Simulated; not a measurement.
**Two states of Eu3BiN**

```
Eu Bi N
1.0
     5.24295   -0.04450    0.03773
    -0.04450    5.09268    0.05253
     0.03773    0.05253    5.39895
Eu Bi N
3 1 1
Cartesian
  2.5687 2.5957 5.4238
  5.2027 2.5536 2.6913
  2.4742 5.0842 2.7232
  5.1974 5.0482 0.1464
  2.6420 2.5733 2.7319
```

Method: r2SCAN, with U_eff = 5.96 eV on Eu f (all-electron-ortho-atomic projectors); PAW, plane waves to 500 eV, 4×4×4 (shifted by 0, 0.5, 0 steps) mesh, gaussian occupations (width 0.0179 eV), atoms fixed.

State A: Eu1 up, Eu2 down, Eu3 up (collinear spin). State B: Eu1 up, Eu2 up, Eu3 up, N5 down (collinear spin).

Problem. Which state is lower, and how do they differ?

Solution. State B is lower by 15.7 meV an atom at zero smearing.

```
state  free energy (meV/atom)  largest moment in a small sphere (μB)  net moment (μB/cell)  gap on mesh (eV)  pressure (GPa)  largest force (eV/Å)
    A                    15.7                                   6.85                  7.00              0.19            -1.7                  0.34
    B                     0.0                                   6.86                 21.00              0.08            -2.0                  0.35
```

Origin: a cell with some sites substituted, so it need not be a known compound. Caveats: an odd or shifted mesh can miss the band edges, so this level's true gap may be smaller; no spin-orbit coupling, which can shift this gap by tenths of an eV.

Cost: of two timed runs behind this (inputs of 5 atoms), the shorter took 6.1 min of wall time and the longer 8.6 min, on one thread (processor not recorded). The program was a development build.
